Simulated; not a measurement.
## GdZn in the CsCl-type structure

**The experiment.** The Crystallography Open Database holds a cell as deposited of cubic GdZn (space group Pm-3m), temperature not stated (1981): a = 3.618 Å, 23.68 Å³/atom.

Computed with an electronic-structure code (plane waves, PAW, 500 eV cutoff): r²SCAN, scalar-relativistic, collinear spin, 10×10×10 k-mesh, Gaussian smearing of 0.05 eV; PAW files: the program's generated set soft_2.

```xyz
2
Lattice="3.5837 0.0000 0.0000 0.0000 3.5837 0.0000 0.0000 0.0000 3.5837" Properties=species:S:1:pos:R:3 pbc="T T T"
Gd    0.0000    0.0000    0.0000
Zn    1.7918    1.7918    1.7918
```

The start was a prototype's sites filled with these elements; the Crystallography Open Database holds the compound in this structure.

Magnetic state: ferromagnetic, site spin moments Gd 7.30 μB.

The cell above was scaled in volume, its shape and atoms being fixed by the lattice's symmetry. Energies are counted from the cell above.

The cell is relaxed to zero pressure at this level.

```json
{"V (Å³/atom)": "22.09", "ΔE (meV/atom)": "7.6", "P (GPa)": "2.7", "largest moment (μB)": "7.29"}
{"V (Å³/atom)": "22.55", "ΔE (meV/atom)": "1.9", "P (GPa)": "1.3", "largest moment (μB)": "7.29"}
{"V (Å³/atom)": "23.01", "ΔE (meV/atom)": "0.0", "P (GPa)": "0.0", "largest moment (μB)": "7.30"}
{"V (Å³/atom)": "23.47", "ΔE (meV/atom)": "1.7", "P (GPa)": "-1.2", "largest moment (μB)": "7.30"}
{"V (Å³/atom)": "23.93", "ΔE (meV/atom)": "6.7", "P (GPa)": "-2.2", "largest moment (μB)": "7.30"}
{"V (Å³/atom)": "24.62", "ΔE (meV/atom)": "19.5", "P (GPa)": "-3.7", "largest moment (μB)": "7.31"}
```

Problem. What do the points give for the equilibrium volume, the bulk modulus and its pressure derivative (third-order Birch–Murnaghan)?

Solution. V0 = 23.01 Å³/atom, B0 = 62 GPa, B0′ = 3.9.

B0·V0 = 61.8 GPa × 23.01 Å³ = 8.88 eV/atom sets the scale: near the minimum ΔE ≈ ½ B0 V0 x², with x = V/V0 − 1, and a pressure of 0.6 GPa squeezes the volume by about 1 %. At the ends of the curve: x = −4.0 % predicts 7.1 meV/atom and the run gives 7.6; x = +7.0 % predicts 21.7 meV/atom and the run gives 19.5. Compression costs more and expansion less than the parabola says, since the crystal stiffens as it shrinks; B0′ measures that.

**Against experiment.** r²SCAN gives 3.584 Å and 23.01 Å³/atom, −2.8 % in volume (−0.9 % in length) from the database's cell. The static lattice lacks zero-point motion and thermal expansion, roughly 0.9 to 2.2 % in volume at 300 K (room temperature assumed) by Grüneisen's rule, γ·3k_BT/(B0·V0) with γ of 1 to 2.5; that is too little for this miss.

Without a U the 4f levels of Gd lie too near the Fermi level, so their share of the states there, and what hangs on it, is overstated. Spin–orbit coupling, which matters for such heavy elements, is left out. The run wasn't fully tested for a lower electronic state. Site moments are of spin, integrated over atomic spheres. The run is a metal.

Cost: 6 of the runs behind this (inputs of 2 atoms) needed 18 to 34 s of wall time each (median 21 s), on 2 threads of Arm Neoverse V2. Launch command: `dft run input.yaml --threads 2 --pin off --max-ram 2662MiB --backend cpu --events-out ev --progress --plain --runs-dir out`. The hosts were shared with other jobs. The program was a development build.
